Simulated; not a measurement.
A single layer of GaAsCl₂ after relaxation (a trial structure of the chair type):

```
Ga As Cl
1.0
     4.11630    0.00000    0.00000
    -2.05815    3.56482    0.00000
     0.00000    0.00000   34.30667
Ga As Cl
1 1 2
Direct
  0.33333 0.66667 0.47756
  0.66667 0.33333 0.45611
  0.33333 0.66667 0.54041
  0.66667 0.33333 0.39232
```

Theory: DFT PBE+D3(BJ), scalar-relativistic, plane waves, PAW. Cutoff 420 eV; k points 9×9×1 on the computed 4-atom cell (Γ-centred); Gaussian smearing, width 0.02 eV; no spin polarisation. No periodic images along c.

Q: Give the band gap on the sampled k points.

A: 0.94 eV.

Q: Predict the least direct gap.

A: 0.94 eV (the gap is direct).

Q: Predict the ionisation potential from the Kohn-Sham band edge.

A: 6.98 eV (top face), 6.04 eV (bottom face).

Q: Give the electron affinity from the Kohn-Sham band edge.

A: 6.04 eV (top face), 5.10 eV (bottom face).

Q: Predict the Bader charges (e).

A: Ga1 0.93, As2 0.00, Cl3 -0.51, Cl4 -0.42.

Cost: the PBE+D3(BJ) single point behind this (4 atoms in its input) needed 76 s of wall time on one thread (processor not recorded). The program was a development build.
